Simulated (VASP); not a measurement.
# C2ClOH3 in VASP: relaxation of the atoms with PBE+D3(BJ)

Aim: the relaxation of the atoms of C2ClOH3 with PBE+D3(BJ).

Everything below comes from runs of VASP 6.6.1. Logs are shortened: lines on timing, memory, paths and dates and some standing lists are left out, and cuts for length are marked.

## (1) The molecule as given

The cell holds a molecule in a box, 7 atoms: a = 14.019 Å, b = 14.519 Å, c = 15.019 Å, α = 90.00°, β = 90.00°, γ = 90.00°.

## (2) Relaxation of the atoms, PBE+D3(BJ)

Input file INCAR:

```
SYSTEM = H3C2ClO
PREC     = Accurate       ! precision mode
ENCUT    = 400            ! plane-wave cutoff, eV
EDIFF    = 1E-6           ! SCF threshold, eV
ISMEAR   = 0              ! smearing method
SIGMA    = 0.01           ! smearing width, eV
LREAL    = .False.        ! projectors in reciprocal space
LASPH    = .True.         ! aspherical terms in the spheres
NELM     = 80             ! most SCF steps
ALGO     = Fast           ! electronic algorithm
ISIF     = 2              ! what is computed and relaxed
LWAVE    = .False.        ! write WAVECAR
LCHARG   = .False.        ! write CHGCAR
GGA      = PE             ! functional
IVDW     = 12             ! dispersion correction
IBRION   = 2              ! ionic algorithm
NSW      = 120            ! ionic steps
EDIFFG   = -0.03          ! ionic threshold
ISYM     = 0
```

Input file KPOINTS:

```
Automatic mesh
0
Gamma
  1 1 1
  0 0 0
```

Input file POSCAR:

```
H3C2ClO
1.0
   14.0187588344      0.0000000000      0.0000000000
    0.0000000000     14.5187588344      0.0000000000
    0.0000000000      0.0000000000     15.0187588344
C Cl O H
2 1 1 3
Selective dynamics
Direct
    0.4801092032      0.4804625582      0.5354752087  F F F
    0.5243801954      0.5427268277      0.4686848784  T T T
    0.5385647170      0.4869670184      0.3642075678  T T T
    0.5493862067      0.6200177604      0.4772273593  T T T
    0.5244623066      0.4196375288      0.5442086779  T T T
    0.4724084343      0.5165742046      0.5984984885  T T T
    0.4106889368      0.4577208459      0.5116978195  T T T
```

Potentials or basis: VASP PAW PBE potentials, release 64 (C, Cl, O, H).

Started as:

```
$ cat potpaw_PBE.64/C/POTCAR potpaw_PBE.64/Cl/POTCAR potpaw_PBE.64/O/POTCAR potpaw_PBE.64/H/POTCAR > POTCAR
$ mpirun -np 1 vasp_gam > vasp.out
```

OUTCAR:

```text
SYSTEM = H3C2ClO
   PREC = Accurate
   ENCUT = 400
   EDIFF = 1E-6
   ISMEAR = 0
   LREAL = .False.
   LASPH = .True.
   NELM = 80
   ISIF = 2
   GGA = PE
   IVDW = 12
   IBRION = 2
   NSW = 120
   EDIFFG = -0.03
   ISYM = 0
 IVDW          = 12

 ion  position               nearest neighbor table
   1  0.480  0.480  0.535-   6 1.09   7 1.09   5 1.09   2 1.49
   2  0.524  0.543  0.469-   4 1.18   1 1.49   3 1.78
   3  0.539  0.487  0.364-   2 1.78
   4  0.549  0.620  0.477-   2 1.18
   5  0.524  0.420  0.544-   1 1.09
   6  0.472  0.517  0.598-   1 1.09
   7  0.411  0.458  0.512-   1 1.09

IMPORTANT INFORMATION: All symmetrisations will be switched off!
NOSYMM: (Re-)initialisation of all symmetry stuff for point group C_1.

----------------------------------------------------------------------------------------

                                     Primitive cell

  volume of cell :    3056.8428

  direct lattice vectors                    reciprocal lattice vectors
    14.018758834  0.000000000  0.000000000     0.071332991  0.000000000  0.000000000
     0.000000000 14.518758834  0.000000000     0.000000000  0.068876411  0.000000000
     0.000000000  0.000000000 15.018758834     0.000000000  0.000000000  0.066583398

  length of vectors
    14.018758834 14.518758834 15.018758834     0.071332991  0.068876411  0.066583398

  position of ions in fractional coordinates (direct lattice)
     0.480109203  0.480462558  0.535475209
     0.524380195  0.542726828  0.468684878
     0.538564717  0.486967018  0.364207568
     0.549386207  0.620017760  0.477227359
     0.524462307  0.419637529  0.544208678
     0.472408434  0.516574205  0.598498488
     0.410688937  0.457720846  0.511697820

  ion indices of the primitive-cell ions
   primitive index   ion index
                 1           1
                 2           2
                 3           3
                 4           4
                 5           5
                 6           6
                 7           7

----------------------------------------------------------------------------------------

 KPOINTS: Automatic mesh

Automatic generation of k-mesh.
 Grid dimensions read from file:
 generate k-points for:    1    1    1

 Generating k-lattice:

  Cartesian coordinates                     Fractional coordinates (reciprocal lattice)
     0.071332991  0.000000000  0.000000000     1.000000000  0.000000000  0.000000000
     0.000000000  0.068876411  0.000000000     0.000000000  1.000000000  0.000000000
     0.000000000  0.000000000  0.066583398     0.000000000  0.000000000  1.000000000

  Length of vectors
     0.071332991  0.068876411  0.066583398

  Shift w.r.t. Gamma in fractional coordinates (k-lattice)
     0.000000000  0.000000000  0.000000000

 Subroutine IBZKPT returns following result:
 ===========================================

 Found      1 irreducible k-points:

 Following reciprocal coordinates:
            Coordinates               Weight
  0.000000  0.000000  0.000000      1.000000
   k-points           NKPTS =      1   k-points in BZ     NKDIM =      1   number of bands    NBANDS=     16
   number of dos      NEDOS =    301   number of ions     NIONS =      7
   total plane-waves  NPLWV = 903168
   dimension x,y,z NGX =    96 NGY =   96 NGZ =   98
   dimension x,y,z NGXF=   192 NGYF=  192 NGZF=  196
   ions per type =               2   1   1   3
   NGX,Y,Z   is equivalent  to a cutoff of  11.38, 10.99, 10.85 a.u.
   NGXF,Y,Z  is equivalent  to a cutoff of  22.77, 21.98, 21.70 a.u.
 SYSTEM =  H3C2ClO
   PREC   = accura    normal or accurate (medium, high low for compatibility)
   ISTART =      0    job   : 0-new  1-cont  2-samecut
   ICHARG =      2    charge: 1-file 2-atom 10-const
   ISPIN  =      1    spin polarized calculation?
   LNONCOLLINEAR =      F non collinear calculations
   LSORBIT =      F    spin-orbit coupling
   LASPH  =      T    aspherical Exc in radial PAW
   ENCUT  =  400.0 eV  29.40 Ry    5.42 a.u.  22.86 23.68 24.49*2*pi/ulx,y,z
   NELM   =     80;   NELMIN=  2; NELMDL= -5     # of ELM steps
   EDIFF  = 0.1E-05   stopping-criterion for ELM
   LREAL  =      F    real-space projection
   EDIFFG = -.3E-01   stopping-criterion for IOM
   NSW    =    120    number of steps for IOM
   IBRION =      2    ionic relax: 0-MD 1-quasi-New 2-CG
   NFREE  =      1    steps in history (QN), initial steepest desc. (CG)
   ISIF   =      2    stress and relaxation
   ISYM   =      0    0-nonsym 1-usesym 2-fastsym
   POTIM  = 0.5000    time-step for ionic-motion
   TEBEG  =    0.0;   TEEND  =   0.0 temperature during run
   PSTRESS=    0.0 pullay stress
   NELECT =      24.0000    total number of electrons
   NUPDOWN=      -1.0000    fix difference up-down
   EMIN   =  10.00;   EMAX   =-10.00  energy-range for DOS
   EFERMI =   0.00;   METHOD = LEGACY
   ISMEAR =     0;   SIGMA  =   0.01  broadening in eV -4-tet -1-fermi 0-gaus
   EFERMI_NEDOS =   21; number of points for ismear=-14 and -15
   IALGO  =     68    algorithm
   IMIX   =      4    mixing-type and parameters
     AMIX     =   0.40;   BMIX     =  1.00
     AMIX_MAG =   1.60;   BMIX_MAG =  1.00
  volume/ion in A,a.u.               =     436.69      2946.94
  Fermi-wavevector in a.u.,A,eV,Ry     =   0.325378  0.614874  1.440456  0.105871
  Thomas-Fermi vector in A             =   1.216319
   LORBIT       =      0    0 simple, 1 ext, 2 COOP (PROOUT), +10 PAW based schemes
   GGA     = PE    functional components
   LHFCALC =     F    Hartree Fock is set to
   AEXX    =    0.0000 exact exchange contribution
   IVDW    =    12    specifies the selected vdW correction
   LEPSILON=     F    determine dielectric tensor
   LRPA    =     F    only Hartree local field effects (RPA)
 conjugate gradient relaxation of ions
 non-spin polarized calculation
 RMM-DIIS sequential band-by-band and
 Gauss-broadening in eV      SIGMA  =   0.01
  energy-cutoff  :      400.00
  volume of cell :     3056.84
 maximum number of plane-waves:     27746
 NGX is ok and might be reduce to    90
   NGX = 45   NGY = 47   NGZ = 49

--------------------------------------- Ionic step        1  -------------------------------------------

 number of electron      23.9999999 magnetization

 Free energy of the ion-electron system (eV)
  ---------------------------------------------------
  ext. energy  EPLUGINS =         0.00000000
  ---------------------------------------------------
  free energy    TOTEN  =       -38.25287400 eV

  energy without entropy =      -38.25287400  energy(sigma->0) =      -38.25287400

------------------------ aborting loop because EDIFF is reached ----------------------------------------

 Edisp (eV)   -0.12961

 E8    (eV) :    -0.0405

  FORCE on cell =-STRESS in cart. coord.  units (eV):
  Direction    XX          YY          ZZ          XY          YZ          ZX
  --------------------------------------------------------------------------------------
  -------------------------------------------------------------------------------------
  Total      -0.42985     1.59370     0.55718     0.53454     0.80933    -0.08643
  in kB      -0.22529     0.83530     0.29203     0.28017     0.42419    -0.04530
  external pressure =        0.30 kB  Pullay stress =        0.00 kB
[... 112 lines left out ...]
  FREE ENERGIE OF THE ION-ELECTRON SYSTEM (eV)
  ---------------------------------------------------
  free  energy   TOTEN  =       -38.4004377524 eV

  energy  without entropy=      -38.4004377524  energy(sigma->0) =      -38.40043775

[... ionic steps 4 to 11 ...]

--------------------------------------- Ionic step       12  -------------------------------------------

 number of electron      24.0000001 magnetization

------------------------ aborting loop because EDIFF is reached ----------------------------------------

 Edisp (eV)   -0.12860

 E8    (eV) :    -0.0402
[... 79 lines left out ...]
  energy  without entropy=      -38.4183174110  energy(sigma->0) =      -38.41831741

--------------------------------------- Ionic step       14  -------------------------------------------

 number of electron      24.0000000 magnetization

 Free energy of the ion-electron system (eV)
  ---------------------------------------------------
  ext. energy  EPLUGINS =         0.00000000
  ---------------------------------------------------
  free energy    TOTEN  =       -38.28976556 eV

  energy without entropy =      -38.28976556  energy(sigma->0) =      -38.28976556

 E-fermi :  -6.9145     XC(G=0):  -0.4572

 val. band max:       -6.9782504314   @ k =   0.0000   0.0000   0.0000
 cond. band min:      -2.2493729811   @ k =   0.0000   0.0000   0.0000
 fundamental gap:      4.7288774504
 Fermi energy:        -6.9144875754

 k-point     1 :       0.0000    0.0000    0.0000
  band No.  band energies     occupation
      1     -27.3162      2.00000
      2     -21.2259      2.00000
      3     -18.9363      2.00000
      4     -13.8342      2.00000
      5     -12.0570      2.00000
      6     -11.6914      2.00000
[... 8 lines left out ...]
     15      -0.4176      0.00000
     16       0.2816      0.00000
[... 36 lines left out ...]
  FREE ENERGIE OF THE ION-ELECTRON SYSTEM (eV)
  ---------------------------------------------------
  free  energy   TOTEN  =       -38.4184250723 eV

  energy  without entropy=      -38.4184250723  energy(sigma->0) =      -38.41842507

 reached required accuracy - stopping structural energy minimisation
```

Wall time 14 min (1 thread of Intel Xeon Platinum 8488C (Sapphire Rapids), shared host); peak memory 1.8 GiB.

Results:

```yaml
Free_energy: -38.4184 eV
Energy_gained_by_relaxing: 5.1 meV/atom
Ionic_steps: 14
Gap_between_the_frontier_levels: 4.73 eV
Dispersion_energy_per_atom: -0.018 eV
```

Step by step:
| step | energy change (eV) | largest force (eV/Å) | pressure (GPa) |
| --- | --- | --- | --- |
| 1 | 0.0000 | 1.7149 | 0.03 |
| 2 | 0.4369 | 7.0046 | -0.20 |
| 3 | -0.0180 | 0.6358 | -0.02 |
| 4 | -0.0332 | 0.2617 | -0.07 |
| 5 | -0.0337 | 0.2625 | -0.06 |
| 6 | -0.0333 | 0.5844 | -0.04 |
| 7 | -0.0345 | 0.1980 | -0.05 |
| 8 | -0.0352 | 0.1426 | -0.05 |
| 9 | -0.0353 | 0.1369 | -0.05 |
| 10 | -0.0354 | 0.1220 | -0.05 |
| 11 | -0.0357 | 0.0773 | -0.06 |
| 12 | -0.0357 | 0.0589 | -0.06 |
| 13 | -0.0358 | 0.0444 | -0.06 |
| 14 | -0.0359 | 0.0307 | -0.06 |

Final structure:
```xyz
7
Lattice="14.0188 0.0000 0.0000 0.0000 14.5188 0.0000 0.0000 0.0000 15.0188" Properties=species:S:1:pos:R:3 pbc="T T T"
C     6.7305    6.9757    8.0422
C     7.3551    7.8827    7.0297
Cl    7.5587    7.0579    5.4274
O     7.7044    9.0194    7.1780
H     7.3551    6.0800    8.1682
H     6.6223    7.5055    8.9960
H     5.7509    6.6362    7.6771
```

Caveat: the cutoff is under 1.25 times the usual one of these potentials, so pressure, stress and relaxed cells hold a basis-set (Pulay) error; the standard files for N, O and F lose accuracy on very short bonds.
